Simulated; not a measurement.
# ¹⁷O NMR of the central transition in LiTaO₃

Cell: a COD entry, its atoms then relaxed with PBE in this cell.

```cif
data_LiTaO3
_symmetry_space_group_name_H-M 'R3c:H'
_symmetry_Int_Tables_number 161
_cell_length_a 5.1533
_cell_length_b 5.1533
_cell_length_c 13.7806
_cell_angle_alpha 90.000
_cell_angle_beta 90.000
_cell_angle_gamma 120.000
loop_
_atom_site_label
_atom_site_type_symbol
_atom_site_symmetry_multiplicity
_atom_site_Wyckoff_symbol
_atom_site_fract_x
_atom_site_fract_y
_atom_site_fract_z
Li Li 6 a 0.0000 0.0000 0.7129
Ta Ta 6 a 0.0000 0.0000 0.9949
O O 18 b 0.6770 0.7119 0.5922
```

One atom of each set is listed; the run and its k-mesh use a cell of 10 atoms with edges of 5.47, 5.47, 5.47 Å.

Method: Kohn–Sham DFT, PBEsol, plane waves and PAW, scalar-relativistic, 420 eV cutoff, Γ-centred 7×7×7 k-points, Fermi–Dirac smearing 0.02 eV.

¹⁷O has I = 5/2 and Q = -25.58 mb (Pyykkö 2018); at 14.1 T its Larmor frequency is ν₀ = 81.4 MHz. Only the quadrupole interaction is simulated: positions count from each site's isotropic chemical shift, and J coupling is left out, as are shift anisotropy and dipolar coupling, which fast spinning averages.

Task: What does the ¹⁷O spectrum (fast magic-angle spinning) show for each site?

Result: 

| site | first shell | C_Q (MHz) | η | P_Q (MHz) | δ_QIS (ppm) | breadth (kHz) |
| --- | --- | --- | --- | --- | --- | --- |
| O | 2 Ta at 1.92–2.07 Å, 2 Li at 2.03–2.30 Å; also 1 Li at 3.29 Å | -1.19 | 0.79 | 1.30 | -1.54 | 0.285 |

δ_QIS = −(ν_Q²/30ν₀²)[I(I+1) − 3/4](1 + η²/3) × 10⁶ ppm with ν_Q = 3|C_Q|/[2I(2I−1)]; it falls as 1/B₀² in ppm, and the breadth as 1/B₀ in kHz.

Without spin–orbit coupling the gradients at and beside Ta can be off by some per cent, at some sites by more.

The run behind this (10 atoms in its input) took 4.3 s of wall time on 4 threads of Intel Xeon 6975P-C (Granite Rapids), with a peak memory of 0.62 GiB. The command was `dft run input.yaml --threads 4 --pin off --max-ram 8192MiB --backend cpu --events-out ev --progress --plain --runs-dir out`. The host was shared, so the time is rough. The program was a development build.
